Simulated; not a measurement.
Theory: DFT PBE, scalar-relativistic, plane waves, PAW. Settings: cutoff 420 eV, Γ-centred meshes spaced at most about 0.3 Å⁻¹, and about 0.25 Å⁻¹ or finer for metals (2π included), Gaussian smearing. No spin polarisation in the final relaxations.

Temperature and zero-point effects are left out.

Two forms of SnGe3Te4 were relaxed alike.

A.

Space group R3m:H (No. 160). a = 8.609 Å, b = 8.609 Å, c = 11.201 Å, α = 90.00°, β = 90.00°, γ = 120.00°
```csv
atom,site,symmetry,x,y,z
Sn,3a,3m,0.3333,0.6667,0.1753
Ge,9b,.m,0.4997,0.5003,0.4896
Te,9b,.m,0.5029,0.4971,0.0265
Te,3a,3m,0.3333,0.6667,0.6939
```

B.

Space group I4/mmm (No. 139). a = 6.122 Å, b = 6.122 Å, c = 12.228 Å, α = 90.00°, β = 90.00°, γ = 90.00°
| atom | site | symmetry | x | y | z |
| --- | --- | --- | --- | --- | --- |
| Sn | 2b | 4/mmm | 0.5000 | 0.5000 | 0.0000 |
| Ge | 4d | -4m2 | 0.5000 | 0.0000 | 0.2500 |
| Ge | 2a | 4/mmm | 0.0000 | 0.0000 | 0.0000 |
| Te | 4c | mmm. | 0.5000 | 0.0000 | 0.0000 |
| Te | 4e | 4mm | 0.5000 | 0.5000 | 0.2567 |

Question: Which arrangement of the elements on these sites is preferred, and by what margin?

Answer: A is lower, by 16 meV/atom. The two share one framework of sites and differ in which element sits where. A has Sn and Ge ordered on rock salt sites, space group R3m (No. 160), 30.0 Å³/atom and a gap of 0.14 eV on its mesh; B has Sn and Ge ordered on rock salt sites, space group I4/mmm (No. 139), 28.6 Å³/atom and no gap. Counting Te atoms around Ge and Sn (those within 1.25 times the shortest such distance or 1.15 times the sum of covalent radii; a plus sign parts nearer from farther groups; the shortest distance is added where it is long for a bond; a slash parts the counts of unlike sites), A has Sn 6, Ge 3+3 and B has Sn 6, Ge 6/6 from 3.1 Å. The lower one is the more open, so pressure narrows the difference. Both come from invented guesses.

These runs have no spin–orbit coupling, which can matter for Te. Kohn–Sham gaps at this level usually fall short of measured ones. The missing spin–orbit coupling can work the other way here. The zero gap of I4/mmm may come from the functional, which often closes small gaps, or the cell may be a true semimetal. Cells relaxed within their symmetry can be saddle points.

Of two of the runs behind this (PBE cell relaxation; inputs of 8 atoms), the shorter took 56 s of wall time and the longer 1.7 min, on one thread of Intel Xeon 6975P-C (Granite Rapids). Launch command: `dft run input.yaml --threads 1 --pin off --max-ram 2560MiB --backend cpu --events-out ev --progress --plain --runs-dir out`. The hosts were shared with other jobs. The program was a development build.
